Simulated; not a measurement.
# A plane-wave run on Sr12NO11

input.yaml

```yaml
crystal:
  lattice:
    - [0.0, 5.12537533, 5.12537533]
    - [5.12537533, 0.0, 5.12537533]
    - [7.68806299, 7.68806299, 0.0]
  atoms:
    - { symbol: Sr, position: [0.0, 0.0, 0.0] }
    - { symbol: Sr, position: [0.0, 0.0, 0.333333333] }
    - { symbol: Sr, position: [0.997116131, 0.997116131, 0.668589246] }
    - { symbol: Sr, position: [0.997116131, 0.502883869, 0.998077421] }
    - { symbol: Sr, position: [0.0, 0.5, 0.333333333] }
    - { symbol: Sr, position: [0.997116131, 0.502883869, 0.668589246] }
    - { symbol: Sr, position: [0.502883869, 0.997116131, 0.998077421] }
    - { symbol: Sr, position: [0.5, 0.0, 0.333333333] }
    - { symbol: Sr, position: [0.502883869, 0.997116131, 0.668589246] }
    - { symbol: Sr, position: [0.502883869, 0.502883869, 0.998077421] }
    - { symbol: Sr, position: [0.5, 0.5, 0.333333333] }
    - { symbol: Sr, position: [0.5, 0.5, 0.666666667] }
    - { symbol: O, position: [0.25, 0.25, 0.166666667] }
    - { symbol: O, position: [0.25, 0.25, 0.5] }
    - { symbol: O, position: [0.25, 0.25, 0.833333333] }
    - { symbol: O, position: [0.25, 0.75, 0.166666667] }
    - { symbol: O, position: [0.25, 0.75, 0.5] }
    - { symbol: O, position: [0.25, 0.75, 0.833333333] }
    - { symbol: O, position: [0.75, 0.25, 0.166666667] }
    - { symbol: O, position: [0.75, 0.25, 0.5] }
    - { symbol: O, position: [0.75, 0.25, 0.833333333] }
    - { symbol: O, position: [0.75, 0.75, 0.166666667] }
    - { symbol: O, position: [0.75, 0.75, 0.5] }
    - { symbol: "N", position: [0.75, 0.75, 0.833333333], spin: 1.0 }
kpoints:
  mp_grid: { grid: [3, 3, 2], shift: [0.5, 0.5, 0.0] }
magnetization:
  spin_polarized: true
scf:
  occupations: { method: fermi_dirac }
  lower_state_search: "off"
  max_iter: 200
hamiltonian:
  pseudopotentials: { kind: paw }
  xc: pbe
basis:
  ecutwfc: 420
  fft_grid_basis: typed
output:
  forces: true
  stress: true
  eigenvalues: true
  bader: true
  populations: true
  elf: true
  write_potential: true
  volumetric_format: npy
  dos:
    e_range: [-12, 8]
    de: 0.05
    projected: { site_lists: { "N": ["N"], O: [O], Sr: [Sr] } }
    method: { smearing: { sigma: 0.1, scheme: gaussian } }
checkpoint:
  read: saved_state
```

The run starts from an earlier solution of this cell. Magnetic state (reached from a saved solution, and it need not be the lowest): N24 up.

Parts of the output:

```
Pseudopotentials: kind: paw
Pseudopotential: Sr, paw, valence charge 10, recommended cutoff 420 eV (normal), Sr.paw
Pseudopotential: O, paw, valence charge 6, recommended cutoff 420 eV (normal), O.paw
Pseudopotential: N, paw, valence charge 5, recommended cutoff 420 eV (normal), N.paw
Functional definition: PBE
  exchange = pbe_x(kappa = kappa, mu = beta*pi^2/3)
  correlation = pbe_c(beta = beta)
Crystal: 24 atoms, lattice volume = 403.923 Å³
Basis set: ecut = 420 eV, 7881 PW (Γ), exchange–correlation on 100×100×150 points (8 copies of the dense FFT grid, shifted against one another)
Bands: 120, of which v1, the nominal top of the filled ones, is band 96 counted from 1 (95 counted from 0)
Symmetry: 4 space group operations
Space group: C2/m (ITA 12), of the structure as read, at distance tolerance 7.4e-5 Å
Magnetic group: BNS 12.58 (UNI 65), of the structure as read, at distance tolerance 7.4e-5 Å
k-points: 8 of 18
Initial density: read from a saved state, or passed on in memory by an earlier SCF of this step, an earlier step, the calling program or the single point that the run made first
Starting moments: Σ|m| = 1 μB on 1 of 24 sites; this step starts from the density that it was given
Functional: x = pbe(κ = 0.804, μ = 0.2195), c = pbe(β = 0.0667)
Magnetization: 0.9828 μB (95.9914 up, 95.0086 down)
Absolute magnetization: 1.0135 μB (∫|ρ↑−ρ↓|, with the PAW one-centre terms)
Spin contamination: 0.0060 ħ² per cell (⟨S²⟩ above its minimum at these occupations)
Per-site moments (μB) at R_I (Å): [(-0.0001, 1.0571), (0.0002, 1.0571), (0.0070, 1.0449), (0.0069, 1.0449), (0.0005, 1.0571), (0.0069, 1.0449), (0.0069, 1.0449), (0.0005, 1.0571), (0.0069, 1.0449), (0.0070, 1.0449), (0.0002, 1.0571), (-0.0001, 1.0571), (0.0568, 1.0571), (0.0568, 1.0571), (0.0072, 1.0571), (0.0031, 1.0571), (0.0031, 1.0571), (0.0059, 1.0571), (0.0031, 1.0571), (0.0031, 1.0571), (0.0059, 1.0571), (0.0074, 1.0571), (0.0074, 1.0571), (0.6635, 1.0449)]
Free energy (F): -49188.6140 eV
Harris-Foulkes:  -49188.6140 eV  (|F-HF|=3.94e-9)
Internal energy: -49188.4242 eV  (E = F + TS)
E sigma→0 (E₀):  -49188.5191 eV
Entropy (-TS):   -0.1898 eV (-7.909 meV/atom)
Fermi energy:    8.6018 eV
--- Per-component energies (eV) ---
  E_band       = -663.1111
  E_kinetic    = 5038.8942
  E_local      = -10163.1671  (includes V_loc(G=0)·N_el)
  E_nonlocal   = 3001.7126
  E_hartree    = 2724.1134
  E_xc         = -2980.3665
  E_vxc        = -3094.3800  (∫ρ·V_xc dr)
  E_paw        = -34197.5860  (= ΣΔE_a)
  E_vpaw       = -894.4220  (= ΣTr[D̂ρ^β])
  E_aug_tail   = 0.0266  (compensation charges beyond the density's cutoff)
  E_ewald      = -12612.0513
  E_smearing   = -0.1898  (= −TS)
--- Forces (eV/Å), atoms counted from 1 ---
  atom   1  Sr    -0.0078    -0.0078     0.0124
  atom   2  Sr    -0.0165    -0.0165     0.0222
  atom   3  Sr     0.0194     0.0194     0.7536
  atom   4  Sr    -0.0229     0.7570     0.0190
  atom   5  Sr    -0.0052     0.0052     0.0000
  atom   6  Sr    -0.7570     0.0229    -0.0190
  atom   7  Sr     0.7570    -0.0229     0.0190
  atom   8  Sr     0.0052    -0.0052     0.0000
  atom   9  Sr     0.0229    -0.7570    -0.0190
  atom  10  Sr    -0.0194    -0.0194    -0.7536
  atom  11  Sr     0.0165     0.0165    -0.0222
  atom  12  Sr     0.0078     0.0078    -0.0124
  atom  13  O     -0.0180    -0.0180     0.0221
  atom  14  O      0.0180     0.0180    -0.0221
  atom  15  O      0.0000     0.0000     0.0000
  atom  16  O      0.0009     0.0079    -0.0053
  atom  17  O     -0.0009    -0.0079     0.0053
  atom  18  O      0.0000     0.0000     0.0000
  atom  19  O      0.0079     0.0009    -0.0053
  atom  20  O     -0.0079    -0.0009     0.0053
  atom  21  O      0.0000     0.0000     0.0000
  atom  22  O      0.0089     0.0089    -0.0120
  atom  23  O     -0.0089    -0.0089     0.0120
  atom  24  N      0.0000     0.0000     0.0000
--- Stress (GPa, compression-positive) ---
        4.6546       0.0064      -0.0062
        0.0064       4.6546      -0.0062
       -0.0062      -0.0062       4.6523
  P = ⅓ Tr σ = 4.6538 GPa (46.538 kbar)
--- Bader charges: 24 sites ---
  site symbol  charge [e]  shift [e]    m [muB]
     0     Sr      1.4809     0.0001    -0.0004
     1     Sr      1.4811     0.0001     0.0002
     2     Sr      1.4609     0.0001     0.0106
     3     Sr      1.4609     0.0001     0.0104
     4     Sr      1.4818     0.0001     0.0006
     5     Sr      1.4610     0.0001     0.0104
     6     Sr      1.4610     0.0001     0.0104
     7     Sr      1.4818     0.0001     0.0006
     8     Sr      1.4610     0.0001     0.0104
     9     Sr      1.4609     0.0001     0.0106
    10     Sr      1.4811     0.0001     0.0002
    11     Sr      1.4809     0.0001    -0.0004
    12      O     -1.4468     0.0001     0.0579
    13      O     -1.4468     0.0001     0.0579
    14      O     -1.4747     0.0001     0.0068
    15      O     -1.4775     0.0001     0.0029
    16      O     -1.4775     0.0001     0.0029
    17      O     -1.4755     0.0001     0.0054
    18      O     -1.4775     0.0001     0.0029
    19      O     -1.4775     0.0001     0.0029
    20      O     -1.4755     0.0001     0.0054
    21      O     -1.4749     0.0001     0.0072
    22      O     -1.4749     0.0001     0.0072
    23      N     -1.4739     0.0002     0.7596
```

Origin: a cell with a point defect, so it need not be a known compound. Caveats: the k mesh is coarse if the cell is a metal.

Timing: the run behind this (24 atoms in its input) took 1.7 min on 4 threads (processor not recorded). The program was a development build.
